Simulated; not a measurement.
Structure search for Ti₂SiTe₂

Method: DFT PBE, scalar-relativistic, plane waves, PAW. All cells share a 420 eV cutoff and Γ-centred k meshes spaced at most about 0.3 Å⁻¹ (about 0.25 or finer for metals, 2π included). No spin polarisation.

Formation energies are uncorrected and refer to the elements' standard structures at the same level.

Temperature and zero-point effects are left out. Only the structures computed here compete, so a lower one can exist. For metals, differences of a few meV/atom aren't resolved. No dispersion correction is applied, so the spacing and binding between layers, chains or molecules are poorly described (R-3m, P-3m1, Cm, P-6m2), and this can change margins and order among such cells. Spin–orbit coupling, which can matter for Te, is left out. The reference form of Te is held partly by dispersion forces, which this level lacks.

Invented guesses were relaxed alike, and ends that match in structure were merged. ΔE counts from the first row. Coordination counts Si or Te atoms around Ti (for each partner element, those within 1.25 times its shortest distance or 1.15 times the sum of covalent radii, where it is the nearest in units of that sum or under 1.3).

| # | reached from | type and space group | atoms | Å³/atom | coordination | ΔE (meV/atom) | gap on mesh (eV) |
| --- | --- | --- | --- | --- | --- | --- | --- |
| 1 | Y2GeI2 type (R-3m) | R-3m (No. 166) | 5 | 23.0 | Ti 6 | 0 | 0.00 |
| 2 | a cell proposed by chemical analogy | P-3m1 (No. 164) | 5 | 23.7 | Ti 6 | 3 | 0.00 |
| 3 | a relaxed cell, shaken at random and relaxed again | Cm (No. 8) | 5 | 23.6 | Ti 6 | 48 | 0.00 |
| 4 | a cell proposed by chemical analogy | P-6m2 (No. 187) | 5 | 24.9 | Ti 6 | 53 | 0.00 |

The first two are tied within the noise. The first: Space group R-3m (No. 166), trigonal, a = 3.676 Å, c = 29.497 Å. Ti is surrounded by 3 Si at 2.57 Å and 3 Te at 2.77 Å; Si has 6 Ti at 2.57 Å; around Te lie 3 Ti at 2.77 Å. Its energy over the elements is −0.61 eV/atom. It lies below the elements, which doesn't yet make it stable against other compounds or structures. An observed structure of this formula, if there is one, may be missing.

```
Ti Si Te
1.0
     1.83789    1.06110    9.83222
    -1.83789    1.06110    9.83222
     0.00000   -2.12221    9.83222
Ti Si Te
2 1 2
Cartesian
  0.0000 0.0000 11.2755
  0.0000 0.0000 18.2211
  0.0000 0.0000 0.0000
  0.0000 0.0000 22.8830
  0.0000 0.0000 6.6137
```

The second: Space group P-3m1 (No. 164), trigonal, a = 3.657 Å, c = 10.219 Å. Ti is surrounded by 3 Si at 2.56 Å and 3 Te at 2.77 Å; Si is surrounded by 6 Ti at 2.56 Å; around Te lie 3 Ti at 2.77 Å. Counting Si or Te atoms around Ti, the first and the second both have Ti 6. Cells relaxed within their symmetry can be saddle points.

```
Ti Si Te
1.0
     3.65701    0.00000    0.00000
    -1.82851    3.16707    0.00000
     0.00000    0.00000   10.21864
Ti Si Te
2 1 2
Cartesian
  0.0000 2.1114 1.4524
  1.8285 1.0557 8.7663
  0.0000 0.0000 0.0000
  1.8285 1.0557 3.2461
  0.0000 2.1114 6.9725
```
